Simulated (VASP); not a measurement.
Runs of VASP 6.6.1 on ZnP. It takes space group Pm-3m (No. 221, cubic). The conventional cell has a = 3.419 Å, b = 3.419 Å, c = 3.419 Å, α = 90.00°, β = 90.00°, γ = 90.00°. Zn (site symmetry m-3m) is surrounded by 8 P at 2.96 Å. Around P (site symmetry m-3m) lie 8 Zn at 2.96 Å. The cell was built by a generator and needn't be a form met in nature.

| level | potentials or basis | pressure (GPa) |
| --- | --- | --- |
| revPBE | VASP PAW PBE potentials, release 64 (Zn, P) | (a) |
| AM05 | VASP PAW PBE potentials, release 64 (Zn, P) | -14.9 |
| r2SCAN | VASP PAW PBE potentials, release 64 (Zn, P) | -13.4 |
| LDA | VASP PAW LDA potentials, release 64 (Zn, P) | -16.2 |

Alike in all rows: task band structure; no spin polarisation; cell as given; k mesh 8 × 8 × 8; cutoff (eV) 520; smearing fermi-dirac 0.05 eV.

**Question.** Fill in the values left out.

**Answer.** (a) -10.7.

Caveats: the PAW data sets were made with another functional, which shifts forces and pressure a little (some runs).

Runs at the PBE level aren't shown here.

Wall-clock times with 2 atoms in the input: LDA band structure, 24 s; revPBE band structure, 25 s; AM05 band structure, 26 s; r2SCAN band structure, 1.7 min. They ran on one MPI rank of Intel Xeon Platinum 8488C (Sapphire Rapids). The times give a sense of scale, and aren't a controlled comparison. The hosts were shared with other jobs.
